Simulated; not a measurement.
Computed with DFT PBE, scalar-relativistic, plane waves, PAW, and for the lanthanide a 4f-in-core norm-conserving potential. Settings: cutoff 690 eV, Γ-centred meshes spaced at most about 0.3 Å⁻¹, and about 0.25 Å⁻¹ or finer for metals (2π included), Gaussian smearing. No spin polarisation.

All energies are static (0 K, no zero-point motion).

Two forms of SmSi4 were relaxed alike.

A.

```yaml
crystal:
  lattice:
    - [3.98831, 0.00000, 0.00000]
    - [-1.99415, 3.45398, 0.00000]
    - [0.00000, 0.00000, 8.58876]
  atoms:
    - { symbol: Sm, position: [0.00000, 0.00000, 0.50000] }
    - { symbol: Si, position: [0.66667, 0.33333, 0.27686] }
    - { symbol: Si, position: [0.66667, 0.33333, 0.72314] }
    - { symbol: Si, position: [0.00000, 0.00000, 0.00000] }
    - { symbol: Si, position: [0.66667, 0.33333, 0.00000] }
```

B.

```yaml
crystal:
  lattice:
    - [-4.33945, 4.33945, 1.65411]
    - [4.33945, -4.33945, 1.65411]
    - [4.33945, 4.33945, -1.65411]
  atoms:
    - { symbol: Sm, position: [0.50000, 0.50000, 0.00000] }
    - { symbol: Si, position: [0.50000, 0.84558, 0.34558] }
    - { symbol: Si, position: [0.50000, 0.15442, 0.65442] }
    - { symbol: Si, position: [0.84558, 0.50000, 0.34558] }
    - { symbol: Si, position: [0.15442, 0.50000, 0.65442] }
```

Question: Which is lower in energy, and by how much?

Answer: A is lower, by 43 meV/atom. A has space group P-6m2 (No. 187), 23.7 Å³/atom and no gap on its mesh; B has space group I4/mmm (No. 139), 24.9 Å³/atom and no gap. Counting Si atoms around Sm (those within 1.25 times the shortest such distance or 1.15 times the sum of covalent radii), A has Sm 6 and B has Sm 4. A holds Si–Si nets (shortest 2.30 Å); B holds Si–Si chains (shortest 2.52 Å). The denser one is the lower, and pressure would at first widen the difference. Even the lower one lies +0.44 eV/atom against the reference forms of the elements (uncorrected), so neither is stable at this level. In A, around Sm lie 6 Si at 3.00 Å; around Si on a site of symmetry 3m lie 1 Si at 2.38 Å and 3 Sm at 3.00 Å; Si on a site of symmetry -6m2 has 3 Si at 2.30 Å; 1 more site not described. In B, Sm has 4 Si at 3.00 Å and 2 Sm at 3.31 Å; Si is surrounded by 4 Si at 2.52 Å, 1 Si at 2.68 Å, 1 Sm at 3.00 Å and 2 Si at 3.31 Å. Both come from invented guesses. Shaken at random and relaxed again, A falls into a cell with space group P-6m2 (No. 187), 0.53 eV/atom lower and the lowest form computed, so it is a saddle point or a shallow minimum.

Cells without such a test can be saddle points. Some structure types and database cells were kept out of the candidates from the start, so a known form may be missing.

The lanthanide is trivalent by construction, without f bands, f moments or other valences.
